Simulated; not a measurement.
An input:

```yaml
crystal:
  lattice:
    - [2.8653588142, 0.0, 0.0]
    - [0.0, 2.8653588142, 0.0]
    - [0.0, 0.0, 2.8653588142]
  atoms:
    - { symbol: Hg, position: [0.0, 0.0, 0.0] }
hamiltonian:
  xc: pbesol
  pseudopotentials:
    kind: paw
    paw:
      Hg: "pseudopotentials/Hg.paw"
basis:
  ecutwfc: 420
  fft_grid_basis: typed
kpoints:
  mp_grid: { grid: [12, 12, 12], shift: [0, 0, 0] }
magnetization:
  spin_polarized: false
scf:
  occupations: { method: fermi_dirac, width: 0.1 }
  lower_state_search: "off"
output:
  stress: true
```

Output

```
Warning: the record states the generating functional pbe (its physics header spells it `PBE`), which answers neither for hamiltonian.xc's functional nor for the pbesol family's — results may be inconsistent (PPs are generated against a specific XC)
Engine: dft, aarch64-unknown-linux-gnu
Pseudopotentials: kind: paw
Pseudopotential: Hg, paw, valence charge 20, recommended cutoff 420 eV (normal) 
Functional definition: PBEsol
  exchange = pbesol_x
  correlation = pbesol_c
Crystal: 1 atoms, lattice volume = 23.525 Å³
Basis set: ecut = 420 eV, 461 PW (Γ)
Bands: 14, of which v1, the nominal top of the filled ones, is band 10 counted from 1 (9 counted from 0)
Symmetry: 48 space group operations
Space group: Pm-3m (ITA 221), of the structure as read, at distance tolerance 2.9e-5 Å
k-points: 84 of 1728
Non-local potential: Hg, projectors of the file, l = 0: 3, l = 1: 2, l = 2: 2, l = 3: 1
PAW form: soft (Blöchl's): semilocal exchange-correlation on the pseudo side does not see the compensation charge
PAW frozen core: Hg, regenerated for the run's functional, and the local potential with it (the file was generated under x = pbe(κ = 0.804, μ = 0.2195149727645171), c = pbe(β = 0.06672455060314922))
PAW one-centre angular grid: Hg, 590 points (default); XC on 64 Gauss nodes
Initial density: superposition of atomic densities (neutral atoms: chi_scale 0, normalization atom), corrected by the library's trained network
Initial wavefunctions: pseudopotential atomic-orbital guess
Functional: x = pbesol(κ = 0.804, μ = 0.12345679012345678), c = pbesol(β = 0.046)
SCF iter   1: F=—  HF=-13667.978395 eV  |F-HF|=—  |Δ(HF+E_count)|=         —  Δρ=2.70e-3  dr2=1.65e-3  ethr=1.77e-3  ⟨swp⟩=5.2  Hψ=5990  notcnv=0
SCF iter   2: F=—  HF=-13667.978554 eV  |F-HF|=—  |Δ(HF+E_count)|=   1.59e-4  Δρ=1.25e-3  dr2=3.35e-4  ethr=8.26e-6  ⟨swp⟩=2.3  Hψ=2269  notcnv=0
SCF iter   3: F=—  HF=-13667.978468 eV  |F-HF|=—  |Δ(HF+E_count)|=   8.55e-5  Δρ=1.64e-4  dr2=2.82e-6  ethr=1.68e-6  ⟨swp⟩=2.1  Hψ=1602  notcnv=0
SCF iter   4: F=—  HF=-13667.978475 eV  |F-HF|=—  |Δ(HF+E_count)|=   6.19e-6  Δρ=3.29e-5  dr2=2.45e-7  ethr=1.41e-8  ⟨swp⟩=2.2  Hψ=1917  notcnv=0
iter 5 did not close the SCF: its close was put off for the readings that it lacked (scf_convergence_deferred on its scf_iter line)
SCF iter   5: F=-13667.978475 eV  HF=-13667.978475 eV  |F-HF|=9.04e-9  |Δ(HF+E_count)|=   2.78e-8  Δρ=7.56e-6  dr2=1.28e-8  ethr=1.23e-9  ⟨swp⟩=2.0  Hψ=1694  notcnv=0
SCF iter   6: F=-13667.978475 eV  HF=-13667.978475 eV  |F-HF|=1.24e-10  |Δ(HF+E_count)|=   3.37e-9  Δρ=8.51e-7  dr2=1.83e-10  ethr=6.39e-11  ⟨swp⟩=1.6  Hψ=3729  notcnv=0
SCF 1 converged in 6 iterations: F = -13667.978475 eV  dr2 = 1.83e-10
SCF converged after 6 iterations
Free energy (F): -13667.978475 eV
Harris-Foulkes:  -13667.978475 eV  (|F-HF|=1.24e-10)
Internal energy: -13667.968225 eV  (E = F + TS)
E sigma→0 (E₀):  -13667.973350 eV
Entropy (-TS):   -0.010250 eV (-10.250 meV/atom)
Fermi energy:    14.887224 eV
--- Per-component energies (eV) ---
  E_band       = -393.192363
  E_kinetic    = 605.254312
  E_local      = -2586.882757  (includes V_loc(G=0)·N_el)
  E_nonlocal   = 75.519797
  E_hartree    = 1109.844121
  E_xc         = -219.697562
  E_vxc        = -262.695340  (∫ρ·V_xc dr)
  E_paw        = -9800.610627  (= ΣΔE_a)
  E_vpaw       = -444.078415  (= ΣTr[D̂ρ^β])
  E_aug_tail   = 0.000909  (compensation charges beyond the density's cutoff)
  E_ewald      = -2851.725070
  E_core_change = 0.328651  (= ΣΔE_core)
  E_smearing   = -0.010250  (= −TS)
  E_closure    = -0.000000  (closes the sum)
  Σ components = -13667.978475   (vs F -13667.978475, Δ=0.00e0)
--- Stress (GPa, compression-positive) ---
        4.665619      -0.000000       0.000000
        0.000000       4.665619       0.000000
        0.000000       0.000000       4.665619
  P = ⅓ Tr σ = 4.6656 GPa (46.656 kbar)
```

The PBEsol equation of state behind this took 0.65 s of wall time on 2 threads (processor not recorded). The program was a development build.
